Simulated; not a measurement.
**Surface calculation: fcc Ni (110), 3 layers**

The slab is cut from the fcc crystal, the stable phase, as relaxed on PAW files (10.89 Å³/atom), with 16 Å of vacuum and a dipole correction:

```
CELL_PARAMETERS angstrom
2.48804 0.00000 0.00000
0.00000 3.51862 0.00000
0.00000 0.00000 18.48800
ATOMIC_POSITIONS crystal
Ni 0.00000 0.00000 0.43271
Ni 0.50000 0.50000 0.50000
Ni 0.00000 0.00000 0.56729
```

All numbers are PBE results (scalar-relativistic) from the program, with a Γ-centred 15×10×1 k mesh, Fermi–Dirac smearing of 0.05 eV, spin-polarised from start moments Ni1 1, Ni2 1, Ni3 1 μB. Methods: LAPW: all electrons, basis error target 1 meV/atom; PAW: frozen-core files, cutoff 420 eV.

The bulk energy comes from a cell in the slab's orientation on a 15×10×15 mesh. The surface energy is (E(slab) − N·E(bulk))/2A at zero smearing, the mean of both faces; thin slabs carry quantum-size effects.

Other magnetic orders may lie lower.

As cut, the LAPW slab lies 2.569 eV above 3 atoms of bulk. What surface energy is that?

Over two faces of 8.75 Å² it is 146.7 meV/Å², and times 16.02 J/m² per eV/Å² that gives γ = 2.351 J/m².

What do relaxation and the other method give, and what work function comes out?



```
method  γ as cut (J/m²)  γ relaxed (J/m²)  Φ as cut (eV)  Φ relaxed (eV)
  LAPW            2.351             2.261           4.50            4.42
   PAW            2.352             2.263           4.51            4.43
```

How do the spacings between the planes relax?

From the bottom face up: d12 -7.4 % of 1.244 Å, d23 -7.4 % of 1.244 Å.

How do the moments vary through the slab?

Ni1 0.84, Ni2 0.70, Ni3 0.84 μB in the LAPW spheres; the bulk has Ni 0.67 μB.

A field of 0.2 V/Å is applied along the normal, atoms held. What follows?

LAPW finds an induced dipole of 0.0508 e·Å a cell (PAW 0.0509), that is 5.25 Å for 4πα over the area, against 2.30 Å between the outer atoms.

What changes if the images along the normal are cut off in place of the dipole correction?

LAPW then gives: no gap, work function 4.42 eV; PAW: no gap, work function 4.43 eV.

Run times: 10 timed runs behind this (inputs of 2 to 3 atoms) took 9.9 s to 5 min of wall time each (median 91 s), on 2 threads of Arm Neoverse V2. Launch command: `dft run input.yaml --threads 2 --pin off --max-ram 6144MiB --backend cpu --events-out ev --progress --plain --runs-dir out`. The hosts were shared, and the program was a development build.
